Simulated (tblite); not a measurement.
# BeBr2 at GFN2-xTB (tblite): moving one setting at a time

Aim: start from a run with usual settings and see what each changed setting does to the results.

Computed with tblite 0.8.0 (GFN2-xTB (tblite), atoms fixed, no spin polarisation, unless a step's input says otherwise).

### Step 1. The structure to begin with

Symmetry: P-3m1, No. 164, trigonal system. The conventional cell has a = 3.485 Å, b = 3.485 Å, c = 6.100 Å, α = 90.00°, β = 90.00°, γ = 120.00°. Around Be (site symmetry -3m) lie 6 Br at 2.43 Å. Around Br (site symmetry 3m) lie 3 Be at 2.43 Å.

Structure file:

```xyz
3
Lattice="3.4853 0.0000 0.0000 -1.7427 3.0184 0.0000 0.0000 0.0000 6.0997" Properties=species:S:1:pos:R:3 pbc="T T T"
Be    0.0000    0.0000    0.0000
Br    0.0000    2.0123    1.3663
Br    1.7427    1.0061    4.7334
```

The structure type (1T (CdI2) bulk) is imposed and need not be the compound's stable one.

### Step 2. The reference run

File run.py:

```python
import json
from ase import Atoms
from ase.build import make_supercell
from ase.units import Bohr, GPa, Hartree
from tblite.interface import Calculator

atoms = Atoms(['Be', 'Br', 'Br'],
              cell=[[3.485328, 0.0, 0.0], [-1.742664, 3.018383, -0.0], [0.0, -0.0, 6.099685]],
              scaled_positions=[[-0.0, -0.0, 0.0], [0.333333, 0.666667, 0.223992], [0.666667, 0.333333, 0.776008]],
              pbc=True)
cluster = make_supercell(atoms, [[3, 0, 0], [0, 3, 0], [0, 0, 2]])
calc = Calculator('GFN2-xTB', cluster.numbers, cluster.positions / Bohr, lattice=cluster.cell[:] / Bohr, periodic=cluster.pbc)
calc.set('temperature', 0.02 / Hartree)
calc.set('max-iter', 150)
res = calc.singlepoint()
levels = res.get('orbital-energies') * Hartree
nv = round(res.get('orbital-occupations').sum() / 2)
cells = len(cluster) // len(atoms)
out = {'energy_per_cell': res.get('energy') * Hartree / cells, 'homo': levels[nv - 1], 'lumo': levels[nv],
       'stress': (-res.get('virial') * Hartree / cluster.get_volume() / GPa).tolist(), 'charges': res.get('charges')[:len(atoms)].tolist(), 'electrons': 2 * nv / cells}
json.dump(out, open('results.json', 'w'))
for key, value in out.items():
    print(key, value)
```

Run with:

```
$ python run.py
```

What it wrote:

```text
------------------------------------------------------------
  cycle        total energy    energy error   density error
------------------------------------------------------------
      1     -142.4248516513  -1.4256388E+02   3.9720639E-01
      2      95.72141553142   2.3814627E+02   1.4869292E+00
      3     -27.75215576273  -1.2347357E+02   1.1924690E+00
      4     -35.73394945261  -7.9817937E+00   1.1744850E+00
      5     -158.5345329992  -1.2280058E+02   4.4821145E-01
      6     -161.4690840580  -2.9345511E+00   2.6213582E-01
      7     -161.4739804873  -4.8964294E-03   2.6132798E-01
      8     -161.6794426107  -2.0546212E-01   5.4460984E-02
      9     -161.6992245533  -1.9781943E-02   4.0866319E-02
     10     -161.7150893959  -1.5864843E-02   3.5315554E-02
     11     -161.7604710121  -4.5381616E-02   1.4925187E-03
     12     -161.7606387359  -1.6772380E-04   1.0041062E-03
     13     -161.7608503845  -2.1164864E-04   5.7319586E-04
     14     -161.7608523452  -1.9606841E-06   3.8497359E-04
     15     -161.7608589186  -6.5733757E-06   1.3041193E-04
     16     -161.7608592817  -3.6317510E-07   5.7231967E-05
     17     -161.7608593924  -1.1071162E-07   4.6707560E-05
     18     -161.7608595773  -1.8488763E-07   1.7611750E-05
------------------------------------------------------------

 total:                                   3.792 sec
energy_per_cell -244.5409551995657
homo -11.258281451018462
lumo -5.085072185873406
stress [[7.390432058270495, -5.857925743575013e-05, 2.320005269084594e-05], [-5.857925743608667e-05, 7.390351759826226, -1.688684082800571e-05], [2.320005269106297e-05, -1.6886840827933664e-05, -2.3632657788724716]]
charges [0.6257857246918134, -0.31289762751083483, -0.31289343628635424]
electrons 16.0
```

Run time: 4.5 s. Hardware: 1 thread of Arm Neoverse V1, shared host; peak memory 0.11 GiB.

Gap 6.17 eV; pressure 4.1 GPa. The 54 atoms of the cluster fold only a few k-points onto the zone centre, so gap and energy may not be converged in the cluster's size.

### Step 3. Change: temperature = 0.1

run.py, as its differences from that of step 2:

```diff
@@ -12,3 +12,3 @@
 calc = Calculator('GFN2-xTB', cluster.numbers, cluster.positions / Bohr, lattice=cluster.cell[:] / Bohr, periodic=cluster.pbc)
-calc.set('temperature', 0.02 / Hartree)
+calc.set('temperature', 0.1 / Hartree)
 calc.set('max-iter', 150)
```

Run with:

```
$ python run.py
```

What it wrote:

```text
------------------------------------------------------------
  cycle        total energy    energy error   density error
------------------------------------------------------------
      1     -142.4248516513  -1.4256388E+02   3.9720639E-01
      2      95.72217454473   2.3814703E+02   1.4869295E+00
      3     -27.75261863061  -1.2347479E+02   1.1924676E+00
      4     -35.73637139331  -7.9837528E+00   1.1744788E+00
      5     -158.5340726831  -1.2279770E+02   4.4823561E-01
      6     -161.4690568329  -2.9349841E+00   2.6214622E-01
      7     -161.4738481752  -4.7913423E-03   2.6135583E-01
      8     -161.6794099363  -2.0556176E-01   5.4460063E-02
      9     -161.6991965565  -1.9786620E-02   4.0865947E-02
     10     -161.7150627428  -1.5866186E-02   3.5317961E-02
     11     -161.7604699818  -4.5407239E-02   1.5130052E-03
     12     -161.7606369370  -1.6695522E-04   1.0054205E-03
     13     -161.7608503600  -2.1342301E-04   5.7346727E-04
     14     -161.7608523318  -1.9717521E-06   3.8549555E-04
     15     -161.7608589199  -6.5881356E-06   1.3057502E-04
     16     -161.7608592815  -3.6159949E-07   5.7291567E-05
     17     -161.7608593899  -1.0836902E-07   4.6991455E-05
     18     -161.7608595773  -1.8741883E-07   1.7619899E-05
------------------------------------------------------------

 total:                                   3.791 sec
energy_per_cell -244.54095519954166
homo -11.258281445042712
lumo -5.0850721866271105
stress [[7.390432079995075, -5.857881667595833e-05, 2.319905022895192e-05], [-5.857881667586503e-05, 7.390351782071592, -1.6886246924065627e-05], [2.3199050229057603e-05, -1.688624692407837e-05, -2.363265613823778]]
charges [0.6257856347373414, -0.3128976051125979, -0.31289342136772436]
electrons 16.0
```

It took 4.5 s on 1 thread of Arm Neoverse V1, shared host; peak memory 0.11 GiB.

Against the reference run the gap moves by 0.00 eV and the energy by 0.0 meV/atom.

### Step 4. Change: mixer-damping = 0.1

run.py, as its differences from that of step 3:

```diff
@@ -12,4 +12,5 @@
 calc = Calculator('GFN2-xTB', cluster.numbers, cluster.positions / Bohr, lattice=cluster.cell[:] / Bohr, periodic=cluster.pbc)
-calc.set('temperature', 0.1 / Hartree)
+calc.set('temperature', 0.02 / Hartree)
 calc.set('max-iter', 150)
+calc.set('mixer-damping', 0.1)
 res = calc.singlepoint()
```

Run with:

```
$ python run.py
```

What it wrote:

```text
------------------------------------------------------------
  cycle        total energy    energy error   density error
------------------------------------------------------------
      1     -142.4248516513  -1.4256388E+02   3.9720639E-01
      2     -160.1537977462  -1.7728946E+01   4.2680189E-01
      3     -160.8649847140  -7.1118697E-01   4.2911626E-01
      4     -154.5361987468   6.3287860E+00   2.4292141E-01
      5     -160.8582934443  -6.3220947E+00   8.2212610E-02
      6     -159.0421368012   1.8161566E+00   1.4391564E-01
      7     -161.7511727422  -2.7090359E+00   1.7264575E-02
      8     -161.7464982881   4.6744542E-03   1.0610273E-02
      9     -161.7422725296   4.2257585E-03   1.3826188E-02
     10     -161.7594569175  -1.7184388E-02   4.3243398E-03
     11     -161.7604295431  -9.7262552E-04   2.8885008E-03
     12     -161.7606079912  -1.7844817E-04   1.9012943E-03
     13     -161.7608085614  -2.0057018E-04   7.1076436E-04
     14     -161.7608199429  -1.1381444E-05   6.2191709E-04
     15     -161.7608590417  -3.9098841E-05   7.4220377E-05
     16     -161.7608595868  -5.4510366E-07   1.0932287E-05
------------------------------------------------------------

 total:                                   3.712 sec
energy_per_cell -244.54095521388004
homo -11.258307856389056
lumo -5.085049381836088
stress [[7.390306812846661, -5.838772990230574e-05, 2.2740809675278276e-05], [-5.83877299023863e-05, 7.390226746270679, -1.6609633612478023e-05], [2.274080967519042e-05, -1.6609633612060585e-05, -2.364025187281213]]
charges [0.6258617272667215, -0.31293587693458635, -0.3129323362284692]
electrons 16.0
```

Run time: 4.4 s. Hardware: 1 thread of Arm Neoverse V1, shared host; peak memory 0.11 GiB.

Against the reference run the gap moves by 0.00 eV and the energy by 0.0 meV/atom.

### Step 5. Change: temperature = 0.3

run.py, as its differences from that of step 4:

```diff
@@ -12,5 +12,4 @@
 calc = Calculator('GFN2-xTB', cluster.numbers, cluster.positions / Bohr, lattice=cluster.cell[:] / Bohr, periodic=cluster.pbc)
-calc.set('temperature', 0.02 / Hartree)
+calc.set('temperature', 0.3 / Hartree)
 calc.set('max-iter', 150)
-calc.set('mixer-damping', 0.1)
 res = calc.singlepoint()
```

Run with:

```
$ python run.py
```

What it wrote:

```text
------------------------------------------------------------
  cycle        total energy    energy error   density error
------------------------------------------------------------
      1     -142.4248888304  -1.4256392E+02   3.9720594E-01
      2      96.20108996493   2.3862598E+02   1.4866539E+00
      3     -27.88466886507  -1.2408576E+02   1.1918209E+00
      4     -37.33542536275  -9.4507565E+00   1.1703945E+00
      5     -157.8866713800  -1.2055125E+02   4.7035850E-01
      6     -161.3124753604  -3.4258040E+00   2.7813147E-01
      7     -161.3061856845   6.2896760E-03   2.7893360E-01
      8     -161.6494122361  -3.4322655E-01   5.3628333E-02
      9     -161.6714971625  -2.2084926E-02   3.9792990E-02
     10     -161.6921798141  -2.0682652E-02   3.4851441E-02
     11     -161.7575875647  -6.5407751E-02   7.8798621E-03
     12     -161.7598758327  -2.2882680E-03   2.4018100E-03
     13     -161.7607435026  -8.6766997E-04   1.2571280E-03
     14     -161.7607926893  -4.9186616E-05   9.6083425E-04
     15     -161.7608762933  -8.3604050E-05   2.9253197E-04
     16     -161.7608753618   9.3155620E-07   1.3842801E-04
     17     -161.7608758427  -4.8096086E-07   1.0110504E-04
     18     -161.7608770035  -1.1607559E-06   4.0705039E-05
     19     -161.7608771326  -1.2912406E-07   6.3756253E-06
------------------------------------------------------------

 total:                                   3.871 sec
energy_per_cell -244.54098173862954
homo -11.25827864357401
lumo -5.085046512294124
stress [[7.390756581361876, -5.8500750138755697e-05, 2.3013634888192496e-05], [-5.8500750138778946e-05, 7.390676378665101, -1.6775220171169763e-05], [2.3013634887912718e-05, -1.6775220171170162e-05, -2.362991485197193]]
charges [0.6258087134015173, -0.3129095891019558, -0.3129043890085223]
electrons 16.0
```

Wall time 4.6 s (1 thread of Arm Neoverse V1, shared host); peak memory 0.11 GiB.

Against the reference run the gap moves by 0.00 eV and the energy by 0.0 meV/atom.

### Step 6. Change: charge = 2.0

run.py, as its differences from that of step 5:

```diff
@@ -11,4 +11,4 @@
 cluster = make_supercell(atoms, [[3, 0, 0], [0, 3, 0], [0, 0, 2]])
-calc = Calculator('GFN2-xTB', cluster.numbers, cluster.positions / Bohr, lattice=cluster.cell[:] / Bohr, periodic=cluster.pbc)
-calc.set('temperature', 0.3 / Hartree)
+calc = Calculator('GFN2-xTB', cluster.numbers, cluster.positions / Bohr, lattice=cluster.cell[:] / Bohr, charge=2.0, periodic=cluster.pbc)
+calc.set('temperature', 0.02 / Hartree)
 calc.set('max-iter', 150)
```

Run with:

```
$ python run.py
```

What it wrote:

```text
------------------------------------------------------------
  cycle        total energy    energy error   density error
------------------------------------------------------------
      1     -143.4616128338  -1.4360064E+02   3.8881168E-01
      2      77.65726904020   2.2111888E+02   1.4444217E+00
      3     -19.16627912946  -9.6823548E+01   1.2114266E+00
      4     -27.67866216804  -8.5123830E+00   1.1930284E+00
      5     -159.4318675954  -1.3175321E+02   3.7918203E-01
      6     -160.7045729389  -1.2727053E+00   2.4717921E-01
      7     -160.8030001835  -9.8427245E-02   2.3087328E-01
      8     -160.7931921504   9.8080331E-03   1.2302492E-01
      9     -160.5178061301   2.7538602E-01   4.5872196E-02
     10     -160.6106918388  -9.2885709E-02   3.9113387E-02
     11     -160.8251216636  -2.1442982E-01   3.0135612E-02
     12     -160.8463416849  -2.1220021E-02   2.5311437E-02
     13     -160.8560260970  -9.6844121E-03   2.1654389E-02
     14     -160.8736838962  -1.7657799E-02   1.3525318E-02
     15     -160.8788863636  -5.2024673E-03   1.1178439E-02
     16     -160.8892760412  -1.0389678E-02   5.5489645E-03
     17     -160.8915444735  -2.2684323E-03   4.1309521E-03
     18     -160.8938261874  -2.2817139E-03   1.9651939E-03
     19     -160.8942977925  -4.7160508E-04   1.0956347E-03
     20     -160.8944308262  -1.3303372E-04   6.8607434E-04
     21     -160.8945057731  -7.4946887E-05   2.8845323E-04
     22     -160.8945196580  -1.3884940E-05   1.4340754E-04
     23     -160.8945214198  -1.7617993E-06   1.1540652E-04
     24     -160.8945214183   1.5511432E-09   1.1547288E-04
     25     -160.8945236046  -2.1863429E-06   6.2320101E-05
     26     -160.8945238211  -2.1651849E-07   7.3672503E-05
     27     -160.8945229976   8.2349058E-07   9.3302541E-05
     28     -160.8945228994   9.8224774E-08   8.9786540E-05
     29     -160.8945237288  -8.2943944E-07   5.4619904E-05
     30     -160.8945243490  -6.2015528E-07   9.6558484E-06
------------------------------------------------------------

 total:                                   4.294 sec
energy_per_cell -243.2312784037555
homo -12.38962690554226
lumo -12.389626016790114
stress [[6.850768199344444, -4.3493051854842806e-05, 2.0628974239847158e-05], [-4.3493051854849514e-05, 6.850710925575733, -1.4430336294404063e-05], [2.0628974239849628e-05, -1.4430336294493284e-05, -2.384217342988313]]
charges [0.6370944218973605, -0.26298765395968543, -0.26298547788934834]
electrons 15.88888888888889
```

It took 5 s on 1 thread of Arm Neoverse V1, shared host; peak memory 0.11 GiB.

A charged periodic cell is another system, so nothing is compared.

### Step 7. Change: cluster = 1x1x1

run.py, as its differences from that of step 6:

```diff
@@ -10,4 +10,4 @@
               pbc=True)
-cluster = make_supercell(atoms, [[3, 0, 0], [0, 3, 0], [0, 0, 2]])
-calc = Calculator('GFN2-xTB', cluster.numbers, cluster.positions / Bohr, lattice=cluster.cell[:] / Bohr, charge=2.0, periodic=cluster.pbc)
+cluster = make_supercell(atoms, [[1, 0, 0], [0, 1, 0], [0, 0, 1]])
+calc = Calculator('GFN2-xTB', cluster.numbers, cluster.positions / Bohr, lattice=cluster.cell[:] / Bohr, periodic=cluster.pbc)
 calc.set('temperature', 0.02 / Hartree)
```

Run with:

```
$ python run.py
```

What it wrote:

```text
------------------------------------------------------------
  cycle        total energy    energy error   density error
------------------------------------------------------------
      1     -6.679270561746  -6.6869945E+00   5.7431785E-01
      2      16.62450517626   2.3303776E+01   1.6105761E+00
      3     -8.568511823805  -2.5193017E+01   3.5562406E-01
      4      2.285911856481   1.0854424E+01   9.2924070E-01
      5     -8.571151229913  -1.0857063E+01   2.3211358E-01
      6     -8.414771208988   1.5638002E-01   1.9653290E-01
      7     -8.559117925875  -1.4434672E-01   1.6510135E-01
      8     -8.447717037241   1.1140089E-01   9.2558580E-02
      9     -8.524874260064  -7.7157223E-02   7.6411118E-02
     10     -8.554147966193  -2.9273706E-02   5.3262505E-02
     11     -8.564761259488  -1.0613293E-02   3.9186188E-02
     12     -8.574510338279  -9.7490788E-03   1.3583662E-02
     13     -8.575669931984  -1.1595937E-03   6.0859144E-03
     14     -8.575907393823  -2.3746184E-04   3.0173535E-03
     15     -8.575978926165  -7.1532342E-05   8.4783898E-04
     16     -8.575984586063  -5.6598982E-06   1.5331146E-04
     17     -8.575984717943  -1.3188036E-07   5.6891647E-05
     18     -8.575984731923  -1.3979818E-08   2.4443936E-05
     19     -8.575984734956  -3.0333318E-09   6.3822892E-06
------------------------------------------------------------

 total:                                   0.266 sec
energy_per_cell -233.3644311619739
homo -11.239377853938631
lumo -5.475821538314396
stress [[66.87244341932943, -4.2922828879648715e-05, 3.5686509277855554e-05], [-4.2922828879142535e-05, 66.87238733697362, -2.9247401366285937e-05], [3.5686509277927315e-05, -2.9247401366981297e-05, 8.282095368824777]]
charges [0.7470239693029386, -0.37351348410931, -0.37351048519363206]
electrons 16.0
```

It took 1 s on 1 thread of Arm Neoverse V1, shared host; peak memory 0.091 GiB.

Against the reference run the gap moves by -0.41 eV and the energy by +3725.5 meV/atom. One cell at the zone centre alone can't describe the crystal.

### Step 8. Change: cluster = 4x4x3

run.py, as its differences from that of step 7:

```diff
@@ -10,3 +10,3 @@
               pbc=True)
-cluster = make_supercell(atoms, [[1, 0, 0], [0, 1, 0], [0, 0, 1]])
+cluster = make_supercell(atoms, [[4, 0, 0], [0, 4, 0], [0, 0, 3]])
 calc = Calculator('GFN2-xTB', cluster.numbers, cluster.positions / Bohr, lattice=cluster.cell[:] / Bohr, periodic=cluster.pbc)
```

Run with:

```
$ python run.py
```

What it wrote:

```text
------------------------------------------------------------
  cycle        total energy    energy error   density error
------------------------------------------------------------
      1     -379.7604885497  -3.8013124E+02   3.9724286E-01
      2      252.2432859884   6.3200377E+02   1.4774150E+00
      3     -81.82855648449  -3.3407184E+02   1.1743241E+00
      4     -87.73861201662  -5.9100555E+00   1.1694509E+00
      5     -426.5368926556  -3.3879828E+02   3.7173715E-01
      6     -431.2492315686  -4.7123389E+00   2.1635276E-01
      7     -431.3504674822  -1.0123591E-01   1.9623004E-01
      8     -431.2159176677   1.3454981E-01   4.7330524E-02
      9     -431.2747731593  -5.8855492E-02   3.8528923E-02
     10     -431.3310819521  -5.6308793E-02   3.1077507E-02
     11     -431.4219115168  -9.0829565E-02   1.4713126E-03
     12     -431.4223563095  -4.4479269E-04   5.3993255E-04
     13     -431.4223441876   1.2121859E-05   4.6222964E-04
     14     -431.4223924775  -4.8289937E-05   3.0745853E-04
     15     -431.4224371774  -4.4699838E-05   7.6996264E-05
     16     -431.4224382751  -1.0976696E-06   6.1567410E-05
     17     -431.4224403696  -2.0945411E-06   1.9730739E-05
     18     -431.4224405039  -1.3431833E-07   6.3051298E-06
------------------------------------------------------------

 total:                                  20.552 sec
energy_per_cell -244.57505350263605
homo -11.260670054584732
lumo -4.9912181056195415
stress [[6.846788228026795, -5.0455044902202654e-05, 2.1675513072606338e-05], [-5.04550449027009e-05, 6.846717661453495, -1.3471939973718167e-05], [2.167551307228003e-05, -1.3471939973737091e-05, -2.3430872890267485]]
charges [0.6248091274567537, -0.31241033406980984, -0.3124094702450642]
electrons 16.0
```

Wall time 21 s (1 thread of Arm Neoverse V1, shared host); peak memory 0.25 GiB.

Against the reference run the gap moves by +0.10 eV and the energy by -11.4 meV/atom. Another cluster folds other k-points onto the zone centre, and changes which images the real-space sums reach.

### Step 9. What moved

| change | ends | gap (eV) | energy (meV/atom) | pressure (GPa) | time |
| --- | --- | --- | --- | --- | --- |
| none | converged | 6.17 | 0 | 4.1 | 4.5 s |
| temperature = 0.1 | converged | 0.00 | 0.0 | 0.0 | 4.5 s |
| mixer-damping = 0.1 | converged | 0.00 | 0.0 | 0.0 | 4.4 s |
| temperature = 0.3 | converged | 0.00 | 0.0 | 0.0 | 4.6 s |
| charge = 2.0 | converged | – | – | – | 5 s |
| cluster = 1x1x1 | converged | -0.41 | +3725.5 | +43.2 | 1 s |
| cluster = 4x4x3 | converged | +0.10 | -11.4 | -0.4 | 21 s |

The first row holds values, the others changes from it. Keys are the program's: temperature in eV (tblite) or K (CP2K), cutoffs in Ry, CUTOFP in Å. Among the numerical settings, cluster = 1x1x1 moves the energy most (+3725.5 meV/atom). The changed runs test settings; they are no properties of the crystal.
